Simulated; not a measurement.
The cell below belongs to a search over invented structures; it isn't taken from experiment.

Input and command of a plane-wave DFT calculation:

```yaml
crystal:
  lattice:
    - [2.2443218421, 1.2957598197, 3.9470271845]
    - [-2.2443218421, 1.2957598197, 3.9470271845]
    - [0.0, -2.5915196393, 3.9470271845]
  atoms:
    - { symbol: Al, position: [0.0, 0.0, 0.0] }
    - { symbol: Al, position: [0.5, 0.5, 0.5] }
    - { symbol: H, position: [0.8757926365, 0.6242073635, 0.25] }
    - { symbol: H, position: [0.25, 0.8757926365, 0.6242073635] }
    - { symbol: H, position: [0.6242073635, 0.25, 0.8757926365] }
    - { symbol: H, position: [0.1242073635, 0.3757926365, 0.75] }
    - { symbol: H, position: [0.75, 0.1242073635, 0.3757926365] }
    - { symbol: H, position: [0.3757926365, 0.75, 0.1242073635] }
basis:
  ecutwfc: 500
kpoints:
  mp_grid: { grid: [6, 6, 6] }
  band_path:
    path:
      - [[0.0, 0.0, 0.0], [0.5, 0.5, 0.5], [0.76148486, 0.23851514, 0.5]]
      - [[0.5, -0.23851514, 0.23851514], [0.5, 0.0, 0.0], [0.0, 0.0, 0.0], [0.36925757, -0.36925757, 0.0]]
      - [[0.63074243, 0.0, 0.36925757], [0.5, 0.0, 0.5], [0.0, 0.0, 0.0]]
    npoints: 14
hamiltonian:
  xc: r2scan
scf:
  occupations: { method: gaussian, width: 0.02 }
  n_extra_bands: 20
output:
  forces: true
  stress: true
  eigenvalues: true
  populations: true
  dos: { projected: true, de: 0.02, nscf_kmesh: { grid: [9, 9, 9] } }
  bader: true
```

```bash
dft run input.yaml --threads 1 --pin off --max-ram 2560MiB --backend cpu --events-out ev --progress --plain --runs-dir out
```

Processor: Arm Neoverse V1, 1 thread, on a host shared with other jobs.

Question: Estimate time, memory and problem size.

Answer: About 88 s, peak memory 0.52 GiB. It solves 26 bands at 32 k points (after reduction by symmetry) with about 1767 plane waves, in 7 SCF iterations.
